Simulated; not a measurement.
## GeS (I4_1md)

Computed with DFT PBE, scalar-relativistic, plane waves, PAW.

Plane waves to 420 eV, a k mesh through Γ of 6×6×6 on the computed 8-atom cell and Gaussian smearing (0.02 eV); no spin polarisation.

The structure is relaxed at this level of theory with its symmetry kept, and needn't be the ground state of this composition.

Space group I4_1md (No. 109), tetragonal, a = 8.440 Å, c = 7.088 Å. Around Ge lie 3 S at 2.41–2.45 Å; S has 3 Ge at 2.41–2.45 Å.

```json
{"Volume per atom": "31.56 Å³", "Formation energy from the elements' standard states (uncorrected)": "-0.220 eV/atom", "Kohn–Sham band gap": "2.37 eV, indirect from (0.146, 0.354, 0.146) to N", "Orbital (Löwdin) character of the top 1 eV of the valence band": "S 3p 54 %, Ge 4p 26 %, Ge 4s 18 %", "Orbital (Löwdin) character of the lowest 1 eV of the conduction band": "Ge 4p 60 %, S 3p 24 %, unprojected 6 %", "Electron masses at the edge by direction of the standard setting (m_e; one valley, along these axes only; no spin-orbit coupling)": "x: 1.2; y: 0.40; z: 0.60", "Hole masses at the edge by direction of the standard setting (m_e; one valley, along these axes only; no spin-orbit coupling)": "x: 3.7; y: 5.5; z: 1.1", "Bader charge by site (e)": "Ge (4 in the cell) 0.77, S (4 in the cell) -0.77"}
```

The cell was found from a structure generator's guess, not taken from experiment. Kohn–Sham gaps at this level usually fall short of measured ones. Löwdin shares on free-atom orbitals overweight diffuse shells in the empty bands.

Wall time of the runs with 8 atoms in the input, where recorded: PBE single point, 5.4 min; PBE cell relaxation, 5.6 min. They ran on one thread of Arm Neoverse V1. Launch command: `dft run input.yaml --threads 1 --pin off --max-ram 2560MiB --backend cpu --events-out ev --progress --plain --runs-dir out`. The times give a sense of scale, and aren't a controlled comparison. The hosts were shared, and the program was a development build.
